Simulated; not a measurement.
## V, omega (AlB2-type): geometry optimisation

The calculation used an electronic-structure code, DFT, LDA (PW92), plane waves (420 eV) with PAW, scalar-relativistic. The PAW files were generated under PBE, with cores re-solved for the functional.

k-point mesh 9×9×12, Fermi-Dirac smearing 0.1 eV, no spin polarisation. Cell and atoms relax.

Starting structure:

```yaml
crystal:
  lattice:
    - [4.27512, 0.00000, 0.00000]
    - [-2.13756, 3.70236, 0.00000]
    - [0.00000, 0.00000, 2.62065]
  atoms:
    - { symbol: V, position: [0.00000, 0.00000, 0.00000] }
    - { symbol: V, position: [0.33333, 0.66667, 0.50000] }
    - { symbol: V, position: [0.66667, 0.33333, 0.50000] }
```

Task: What cell does the relaxation end in?

Result: P6/mmm with a = 4.367 Å, c = 2.312 Å (c/a = 0.529); 12.73 Å³ per atom against 13.83 at the start (-8.0 %).

Task: How much energy does the relaxation gain?

Result: 168.5 meV per atom.

Timing: the run behind this (3 atoms in its input) needed 9.1 s on 2 threads (processor not recorded). The program was a development build.
